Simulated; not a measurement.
**Cd₃SnS₄: competing structures**

Level of theory: DFT PBE, scalar-relativistic, plane waves, PAW. All cells share a 420 eV cutoff and Γ-centred k meshes spaced at most about 0.3 Å⁻¹ (about 0.25 or finer for metals, 2π included). No spin polarisation.

The zero of energy is the elements' standard structures at the same level; no fitted shifts are applied. The references include grey tin.

All energies are static (0 K, no zero-point motion). Only the structures computed here compete, so a lower one can exist. The k mesh leaves some 4 meV/atom of noise in the energy of each metallic cell. Kohn–Sham gaps at this level usually fall short of measured ones. The zero gap of I4/mmm, Pmmm, Pm-3m, P4/mmm, P-6m2 may come from the functional, which often closes small gaps. The reference form of S is held partly by dispersion forces, which this level lacks.

Invented guesses were relaxed alike, and ends that match in structure were merged. ΔE counts from the first row. Coordination counts S atoms around Cd and Sn (those within 1.25 times the shortest such distance or 1.15 times the sum of covalent radii).

```tsv
#	reached from	type and space group	atoms	Å³/atom	coordination	ΔE (meV/atom)	gap on mesh (eV)
1	Cu3SbSe4 type (I-42m)	I-42m (No. 121)	8	28.0	Cd 4, Sn 4	0	1.33
2	Ce4GeS3 type (I4/mmm)	I4/mmm (No. 139)	8	21.7	Cd 6, Sn 6	29	0.00
3	Sm3ErS4 type (Pmmm)	Pmmm (No. 47)	8	21.7	Cd 6, Sn 6	31	0.00
4	Ba3SnS4 type (Pm-3m)	Pm-3m (No. 221)	8	21.7	Cd 6, Sn 6	33	0.00
5	Mg3ZnO4 type (P4/mmm)	P4/mmm (No. 123)	8	21.8	Cd 6, Sn 6	34	0.00
6	random cell	P-6m2 (No. 187)	8	26.1	Cd 5, Sn 5	47	0.00
```

The lowest: Space group I-42m (No. 121), tetragonal, a = 6.088 Å, c = 12.098 Å. Around Cd on a site of symmetry -4 lie 4 S at 2.58 Å; around Cd on a site of symmetry -42m lie 4 S at 2.57 Å; Sn is surrounded by 4 S at 2.79 Å; around S lie 3 Cd at 2.57–2.58 Å and 1 Sn at 2.79 Å. Its energy over the elements is −0.520 eV/atom. A negative formation energy is needed for stability but isn't enough: competing phases decide. An observed structure of this formula, if there is one, may be missing.

```xyz
8
Lattice="-3.0438 3.0438 6.0492 3.0438 -3.0438 6.0492 3.0438 3.0438 -6.0492" Properties=species:S:1:pos:R:3 pbc="T T T"
Cd    3.0438    0.0000    3.0246
Cd    0.0000    0.0000    6.0492
Cd    0.0000    3.0438    3.0246
Sn    0.0000    0.0000    0.0000
S     1.6202    1.6202   -1.6000
S     1.4236    1.4236    4.4491
S     1.4236   -1.4236    7.6492
S    -1.4236    1.4236    7.6492
```

The second: Space group I4/mmm (No. 139), tetragonal, a = 5.603 Å, c = 11.076 Å. Around Cd on a site of symmetry 4/mmm lie 6 S at 2.68–2.80 Å; Cd on a site of symmetry -4m2 has 6 S at 2.77–2.80 Å; around Sn lie 6 S at 2.80–2.86 Å; around S on a site of symmetry mmm lie 4 Cd at 2.77–2.80 Å and 2 Sn at 2.80 Å; 1 more site not described. Counting S atoms around Cd and Sn, the first has Cd 4, Sn 4 and the second has Cd 6, Sn 6. Cells relaxed within their symmetry can be saddle points.

```cif
data_structure
_symmetry_space_group_name_H-M 'I4/mmm'
_symmetry_Int_Tables_number 139
_cell_length_a 5.6035
_cell_length_b 5.6035
_cell_length_c 11.0762
_cell_angle_alpha 90.000
_cell_angle_beta 90.000
_cell_angle_gamma 90.000
_cell_volume 347.78
loop_
_atom_site_label
_atom_site_type_symbol
_atom_site_symmetry_multiplicity
_atom_site_Wyckoff_symbol
_atom_site_fract_x
_atom_site_fract_y
_atom_site_fract_z
_atom_site_occupancy
Cd1 Cd 2 b 0.50000 0.50000 0.00000 1
Cd2 Cd 4 d 0.00000 0.50000 0.25000 1
Sn1 Sn 2 a 0.00000 0.00000 0.00000 1
S1 S 4 c 0.50000 0.00000 0.00000 1
S2 S 4 e 0.00000 0.00000 0.25832 1
```

Some types were kept out of the candidates beforehand, so the set may lack a known form.
